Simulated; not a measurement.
**CrFeO2, a known structure type with other elements, at an estimated volume**

```
Fe Cr O
1.0
     6.05027    0.00000    0.00000
    -1.51257    2.61984    0.00000
     0.00000   -1.74656    5.62888
Fe Cr O
2 2 4
Cartesian
  1.5126 -0.8733 2.8144
  4.5377 -0.8733 2.8144
  0.0000 0.0000 0.0000
  3.0251 0.0000 0.0000
  0.0000 0.0000 1.8744
  3.0251 0.0000 1.8744
  1.5126 0.8733 3.7545
  4.5377 0.8733 3.7545
```

Level: PBE, with U_eff = 2.09 eV on Cr d, U_eff = 1.98 eV on Fe d (all-electron-ortho-atomic projectors), collinear spin; 420 eV; 7×7×7 Γ-centred mesh; fermi-dirac occupations (width 0.1 eV); the program, fixed geometry.

Magnetic state (reached from a saved solution, and it need not be the lowest): Fe1 up, Fe2 down, Cr3 up, Cr4 down.

Problem. Which element gives electrons and which takes them?

Solution. Bader charges in e: Cr +0.76, Fe +1.73, O -1.24. In the mean Fe gives up most and O takes most.

Problem. Is the cell too large or too small?

Solution. The pressure is 20.6 GPa (compression positive), so with the atoms held at these fractions the cell would first expand. The principal stresses 14.8, 15.7, 31.4 GPa differ, so its shape would change too.

Problem. Give the spin moments.

Solution. Fe1 +3.95, Fe2 -3.95, Cr3 +3.75, Cr4 -3.75 μB of spin moment in Bader basins; net size 0.00 μB a cell.

Problem. Where is the largest force?

Solution. The largest is on O8 (and as large on other atoms): 0.53 eV/Å, components (-0.11, -0.07, 0.51). It makes 14° with the line to a nearest neighbour, Cr3 at 1.87 Å, pointing towards it.

Problem. What do density and ELF say about some of the short contacts?

Solution. Cr–O at 1.87 Å: least valence density 0.79 e/Å³ and ELF 0.18 there. Fe–O at 1.98 Å: least valence density 0.63 e/Å³ and ELF 0.18 there. These are pseudo-fields; inside the PAW spheres they differ from the all-electron ones.

Problem. Metal or insulator?

Solution. It is a metal, with about 2.1 states/eV a cell as the mean within 0.25 eV of the Fermi level, mostly Fe d (41 %), Cr d (27 %) and O p (14 %).

Origin: a known structure type with other elements, at an estimated volume, so it need not be a known compound. Caveats: another magnetic order, which this cell may not hold, can open a gap; the k mesh is coarse if the cell is a metal; atoms or cell far from equilibrium.

The run behind this (8 atoms in its input) took 6.2 min on one thread (processor not recorded). The program was a development build.
